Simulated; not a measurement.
All numbers below come from DFT PBE, scalar-relativistic, plane waves, PAW. All cells share a 420 eV cutoff and Γ-centred k meshes spaced at most about 0.3 Å⁻¹ (about 0.25 or finer for metals, 2π included). Spin is collinear in cells that carry moments; the others ran without spin or lost their moments.

Temperature and zero-point effects are left out.

Problem. Order these relaxed structures of Sr4AuN3 by energy, lowest first, with the energy over the lowest of them.
A.
(parallel moments up to 0.6 μB)
```
Sr Au N
1.0
     3.76179    0.00000    0.00000
     0.00000    5.82330    0.00000
     0.00000    0.00000    8.20151
Sr Au N
4 1 3
Cartesian
  0.0000 2.9117 4.1008
  1.8809 0.0000 5.7524
  0.0000 2.9117 0.0000
  1.8809 0.0000 2.4491
  0.0000 0.0000 0.0000
  1.8809 2.9117 2.0596
  0.0000 0.0000 4.1008
  1.8809 2.9117 6.1419
```

B.
(no moments)
```
Sr Au N
1.0
     4.91239    0.00000    0.00000
     0.00000    4.91239    0.00000
     0.00000    0.00000    8.31649
Sr Au N
4 1 3
Direct
  0.50000 0.00000 0.19702
  0.00000 0.50000 0.80298
  0.00000 0.50000 0.19702
  0.50000 0.00000 0.80298
  0.50000 0.50000 0.50000
  0.50000 0.50000 0.74742
  0.50000 0.50000 0.25258
  0.00000 0.00000 0.00000
```

C.
(parallel moments up to 0.6 μB)
```
Sr Au N
1.0
    -2.87655    2.87655    5.47206
     2.87655   -2.87655    5.47206
     2.87655    2.87655   -5.47206
Sr Au N
4 1 3
Direct
  0.27907 0.27907 0.00000
  0.72093 0.72093 0.00000
  0.50000 0.00000 0.50000
  0.00000 0.50000 0.50000
  0.00000 0.00000 0.00000
  0.75000 0.25000 0.50000
  0.25000 0.75000 0.50000
  0.50000 0.50000 0.00000
```

D.
(no moments)
```
Sr Au N
1.0
     3.27209    0.00000    0.00000
     0.00000    3.27209    0.00000
     0.00000    0.00000   14.35341
Sr Au N
4 1 3
Direct
  0.00000 0.00000 0.82815
  0.00000 0.00000 0.17185
  0.00000 0.00000 0.38923
  0.00000 0.00000 0.61077
  0.50000 0.50000 0.00000
  0.50000 0.50000 0.25909
  0.50000 0.50000 0.50000
  0.50000 0.50000 0.74091
```

Solution. B (0 meV/atom), A (55 meV/atom), C (124 meV/atom), D (141 meV/atom). Forms: B P4/mmm; A Pmmm; C I4/mmm; D P4/mmm. Counting N atoms around Au and Sr (those within 1.25 times the shortest such distance or 1.15 times the sum of covalent radii; a plus sign parts nearer from farther groups; the shortest distance is added where it is long for a bond; a slash parts the counts of unlike sites): B has Sr 2+2, Au 2; A has Sr 2+2/4/6, Au 10 from 4.0 Å; C has Sr 4/1+4, Au 12 from 4.0 Å; D has Sr 4/8, Au 2 from 3.7 Å. All come from invented guesses.

The k mesh leaves some 4 meV/atom of noise in the energy of each metallic cell. Spin–orbit coupling, which can matter for Au, is left out. Another magnetic order may lie lower. Cells relaxed within their symmetry can be saddle points. Some types were kept out of the candidates beforehand, so the set may lack a known form.
